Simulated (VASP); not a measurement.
# Si₂₆C₂₇: relaxation of the atoms

Si₂₆C₂₇, defect, 53 atoms in the cell. PBE; PAW potentials Si, C (PBE set).

## Input

INCAR:
```
ALGO     = Normal         # electronic algorithm
EDIFF    = 1E-6           # SCF threshold, eV
EDIFFG   = -0.02          # ionic threshold
ENCUT    = 450            # plane-wave cutoff, eV
GGA      = PE             # functional
IBRION   = 2              # ionic algorithm
ISIF     = 2              # what is computed and relaxed
ISMEAR   = 0              # smearing method
ISPIN    = 2              # spin polarisation
LASPH    = T              # aspherical terms in the spheres
LCHARG   = F              # write CHGCAR
LORBIT   = 11             # projections on sites
LREAL    = Auto         
LWAVE    = F              # write WAVECAR
MAGMOM   = 0 0 0 0 0 0 0 0 0 0 0 0 0 0 0 0 0 0 0 0 0 0 0 0 0 0 0 0 0 0 0 0 0 0 0.75 0 0 0 0 0 0 0 0 0 0 0 0.75 0 0 0 0.75 0 0.75 # initial moments
NCORE    = 2            
NELECT   = 213.0        
NELM     = 100            # most SCF steps
NSW      = 80             # ionic steps
NUPDOWN  = 3              # fixed moment
PREC     = Normal         # precision mode
SIGMA    = 0.02           # smearing width, eV
```

KPOINTS:
```
k-points
0
Gamma
  1 1 1
```

POSCAR:
```
Si26C27
1.0
    0.0000000000      6.5370000000      6.5370000000
    6.5370000000      0.0000000000      6.5370000000
    6.5370000000      6.5370000000      0.0000000000
Si C
26 27
Direct
    0.0000000000      0.0000000000      0.3333330000
    0.0000000000      0.0000000000      0.6666670000
    0.0000000000      0.3333330000      0.0000000000
    0.0000000000      0.3333330000      0.3333330000
    0.0000000000      0.3333330000      0.6666670000
    0.0000000000      0.6666670000      0.0000000000
    0.0000000000      0.6666670000      0.3333330000
    0.0000000000      0.6666670000      0.6666670000
    0.3333330000      0.0000000000      0.0000000000
    0.3333330000      0.0000000000      0.3333330000
    0.3333330000      0.0000000000      0.6666670000
    0.3333330000      0.3333330000      0.0000000000
    0.3333330000      0.3333330000      0.3333330000
    0.3333330000      0.3333330000      0.6666670000
    0.3333330000      0.6666670000      0.0000000000
    0.3333330000      0.6666670000      0.3333330000
    0.3333330000      0.6666670000      0.6666670000
    0.6666670000      0.0000000000      0.0000000000
    0.6666670000      0.0000000000      0.3333330000
    0.6666670000      0.0000000000      0.6666670000
    0.6666670000      0.3333330000      0.0000000000
    0.6666670000      0.3333330000      0.3333330000
    0.6666670000      0.3333330000      0.6666670000
    0.6666670000      0.6666670000      0.0000000000
    0.6666670000      0.6666670000      0.3333330000
    0.6666670000      0.6666670000      0.6666670000
    0.2500000000      0.2500000000      0.2500000000
    0.2500000000      0.2500000000      0.5833330000
    0.2500000000      0.2500000000      0.9166670000
    0.2500000000      0.5833330000      0.2500000000
    0.2500000000      0.5833330000      0.5833330000
    0.2500000000      0.5833330000      0.9166670000
    0.2500000000      0.9166670000      0.2500000000
    0.2500000000      0.9166670000      0.5833330000
    0.2527270000      0.9167900000      0.9106670000
    0.5833330000      0.2500000000      0.2500000000
    0.5833330000      0.2500000000      0.5833330000
    0.5833330000      0.2500000000      0.9166670000
    0.5833330000      0.5833330000      0.2500000000
    0.5833330000      0.5833330000      0.5833330000
    0.5833330000      0.5833330000      0.9166670000
    0.5833330000      0.9166670000      0.2500000000
    0.5833330000      0.9166670000      0.5833330000
    0.5833330000      0.9166670000      0.9166670000
    0.9166670000      0.2500000000      0.2500000000
    0.9166670000      0.2500000000      0.5833330000
    0.9174240000      0.2509990000      0.9176130000
    0.9166670000      0.5833330000      0.2500000000
    0.9166670000      0.5833330000      0.5833330000
    0.9166670000      0.5833330000      0.9166670000
    0.9144040000      0.9121130000      0.2522100000
    0.9166670000      0.9166670000      0.5833330000
    0.9226640000      0.9093030000      0.9130240000
```

Commands:
```
cat potpaw_PBE.64/Si/POTCAR potpaw_PBE.64/C/POTCAR > POTCAR
mpirun -np 4 vasp_gam > vasp.out
```

## Result

- Ionic steps: 12
- SCF steps in all: 102

Ionic steps:

| Step | Energy (eV) | Largest force (eV/A) | SCF steps |
|---|---|---|---|
| 1 | -372.86247 | 2.4070 | 17 |
| 2 | -373.33377 | 1.9213 | 11 |
| 3 | -373.53260 | 0.9783 | 9 |
| 4 | -373.77310 | 0.5120 | 10 |
| 5 | -373.79053 | 0.4963 | 8 |
| 6 | -373.85434 | 0.3260 | 9 |
| 7 | -373.85814 | 0.2455 | 8 |
| 8 | -373.86905 | 0.1020 | 8 |
| 9 | -373.87071 | 0.0623 | 6 |
| 10 | -373.87161 | 0.0370 | 6 |
| 11 | -373.87170 | 0.0283 | 5 |
| 12 | -373.87184 | 0.0195 | 5 |

VASP 6.6.1 took 174 s on 4 cores (AMD EPYC 7R43 (Zen 3)), a shared host.
